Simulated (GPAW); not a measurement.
Te2Os:

```
Os Te
1.0
     0.00000    3.35547    3.35547
     3.35547    0.00000    3.35547
     3.35547    3.35547    0.00000
Os Te
1 2
Direct
  0.00000 0.00000 0.00000
  0.25000 0.25000 0.25000
  0.75000 0.75000 0.75000
```

The cell comes from a database or a generator and needn't be the stable form of this composition.

Base run:

| Property | Result |
| --- | --- |
| Program | GPAW 26.7.0 |
| Functional | revPBE |
| Potentials or basis | the program's PAW data sets (release 1.2.1) made for this functional |
| Cutoff | 600 eV |
| Basis | pw |
| k mesh | 7 × 7 × 7 |
| Occupations | fermi-dirac, width 0.05 eV |
| Spin | no spin polarisation |

Its results: pressure -7.2 GPa.

After a change of settings the same cell gave: pressure -9.7 GPa. Which change was it?
A. functional from revPBE to r2SCAN; potentials or basis from the program's PAW data sets (release 1.2.1) made for this functional to GPAW PAW data sets (gpaw-data 1.2.1)
B. functional from revPBE to LDA
C. functional from revPBE to RPBE
D. functional from revPBE to BLYP; potentials or basis from the program's PAW data sets (release 1.2.1) made for this functional to PAW data sets generated in the run's folder for this functional

A.

Caveats: the PAW data sets were made with another functional, which shifts forces and pressure a little (some runs).

Runs at the PBE level aren't shown here.

Run times: 6 timed runs behind this (inputs of 3 atoms) took 51 s to 2.6 min of wall time each (median 53 s), on one thread of Intel Xeon 6975P-C (Granite Rapids). For example: RPBE band structure, 51 s; revPBE band structure, 51 s; LDA band structure, 52 s; BLYP band structure, 61 s; r2SCAN band structure, 2.6 min. Each time covers all that its run computed. The hosts were shared with other jobs, which can slow a run.
